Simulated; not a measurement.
The calculation used an electronic-structure code, DFT PBE, scalar-relativistic, plane waves, PAW. Cutoff 420 eV, Γ-centred 12×12×12 mesh (5-atom cell), Gaussian smearing of 0.10 eV, no spin polarisation.

Formation energies are uncorrected and refer to the elements' standard structures at the same level.

Task: Find a candidate trigonal metal with formula Ti3C2, with a formation energy near −0.70 eV/atom and about 12 Å³ per atom, in a cell of 5 atoms. Its symmetry should be R-3m (No. 166).

Result: Ti3C2, space group R-3m (No. 166). Ti on a site of symmetry 3m is surrounded by 3 C at 2.07 Å and 4 Ti at 2.89–2.95 Å; Ti on a site of symmetry -3m has 6 C at 2.20 Å; C is surrounded by 3 Ti at 2.07 Å and 3 Ti at 2.20 Å.

```cif
data_structure
_symmetry_space_group_name_H-M 'P 1'
_symmetry_Int_Tables_number 1
_cell_length_a 7.8009
_cell_length_b 7.8009
_cell_length_c 7.8009
_cell_angle_alpha 22.718
_cell_angle_beta 22.718
_cell_angle_gamma 22.718
_cell_volume 62.12
loop_
_atom_site_label
_atom_site_type_symbol
_atom_site_fract_x
_atom_site_fract_y
_atom_site_fract_z
_atom_site_occupancy
Ti1 Ti 0.43670 0.43670 0.43670 1
Ti2 Ti 0.56330 0.56330 0.56330 1
Ti3 Ti 0.00000 0.00000 0.00000 1
C1 C 0.72364 0.72364 0.72364 1
C2 C 0.27636 0.27636 0.27636 1
```

- Volume per atom: 12.42 Å³
- Density: 4.48 g/cm³
- Formation energy: −0.70 eV/atom
- Gap on the 12×12×12 mesh of the 5-atom cell: 0 eV (a metal)

The structure comes from a generated guess, relaxed at this level; another structure or a mixture of phases may lie lower. Other answers may fit too; this one was computed.

The reference form of C is held partly by dispersion forces, which this level lacks. A structure relaxed within its symmetry needn't be a true minimum. Another cell of Ti3C2 relaxed alike, in P-3m1, lies 36 meV/atom lower, so this cell isn't the stable form at this level.

Wall times with 5 atoms in the input, where recorded: PBE single point (2 runs), 4 to 11 s each; PBE cell relaxation (3 runs), 48 s to 2.5 min each. They ran on one thread of Intel Xeon Platinum 8259CL (Skylake/Cascade Lake). Launch command: `dft run input.yaml --threads 1 --pin off --max-ram 2560MiB --backend cpu --events-out ev --progress --plain --runs-dir out`. This isn't a like-for-like benchmark. The hosts were shared, and the program was a development build.
